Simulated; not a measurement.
Co3N: from a trial structure to a relaxed crystal

Computed with DFT PBE, scalar-relativistic, plane waves, PAW. Cutoff 420 eV, Γ-centred k mesh, Gaussian smearing, collinear spin, first started from parallel moments.

The start puts Co3N on the Na3As structure type (P6_3/mmc, No. 194), with N in place of As, Co in place of Na, at a guessed volume.

```yaml
crystal:
  lattice:
    - [3.78808, 0.00000, 0.00000]
    - [-1.89404, 3.28057, 0.00000]
    - [0.00000, 0.00000, 6.61787]
  atoms:
    - { symbol: Co, position: [0.00000, 0.00000, 0.25000] }
    - { symbol: Co, position: [0.00000, 0.00000, 0.75000] }
    - { symbol: Co, position: [0.33333, 0.66667, 0.58330] }
    - { symbol: Co, position: [0.66667, 0.33333, 0.08330] }
    - { symbol: Co, position: [0.33333, 0.66667, 0.91670] }
    - { symbol: Co, position: [0.66667, 0.33333, 0.41670] }
    - { symbol: N, position: [0.33333, 0.66667, 0.25000] }
    - { symbol: N, position: [0.66667, 0.33333, 0.75000] }
```

Cell and atoms relax at zero pressure; the relaxation can't lower the symmetry of the start. After a coarse first stage the cell is made exact in the group found at 0.06 Å.

The zero of energy is the elements' standard structures at the same level (N₂ as a molecule); no fitted shifts are applied.

(1) What does it relax into?

(2) What are its volume, energy, gap and moment?

Results:

(1) It keeps P6_3/mmc (No. 194). The result has the Na3As structure. Conventional cell: a = 3.916 Å, c = 6.083 Å. Around Co on Wyckoff site b (2 atoms of the primitive cell) lie 3 N at 2.26 Å; Co on Wyckoff site f (4 atoms of the primitive cell) has 1 N at 1.74 Å; N has 2 Co at 1.74 Å.

```cif
data_structure
_symmetry_space_group_name_H-M 'P6_3/mmc'
_symmetry_Int_Tables_number 194
_cell_length_a 3.9162
_cell_length_b 3.9162
_cell_length_c 6.0828
_cell_angle_alpha 90.000
_cell_angle_beta 90.000
_cell_angle_gamma 120.000
_cell_volume 80.79
loop_
_atom_site_label
_atom_site_type_symbol
_atom_site_symmetry_multiplicity
_atom_site_Wyckoff_symbol
_atom_site_fract_x
_atom_site_fract_y
_atom_site_fract_z
_atom_site_occupancy
Co1 Co 2 b 0.00000 0.00000 0.25000 1
Co2 Co 4 f 0.33333 0.66667 0.53577 1
N1 N 2 c 0.33333 0.66667 0.25000 1
```

(2) The volume per atom is 10.10 Å³. The density is 7.84 g/cm³. The energy over the elements is 0.63 eV/atom and the gap on the 12×12×6 mesh is 0 eV (a metal). The net moment per atom is 0.96 μB. The largest site moment is 1.56 μB.

The final run used a 12×12×6 mesh on its 8-atom cell and 0.10 eV smearing. For metals, differences of a few meV/atom aren't resolved. Symmetry constrained the relaxation, so the result can be a saddle point.

Cost: 3 runs of about 12 core-minutes in all, on Arm Neoverse V1 (shared hosts).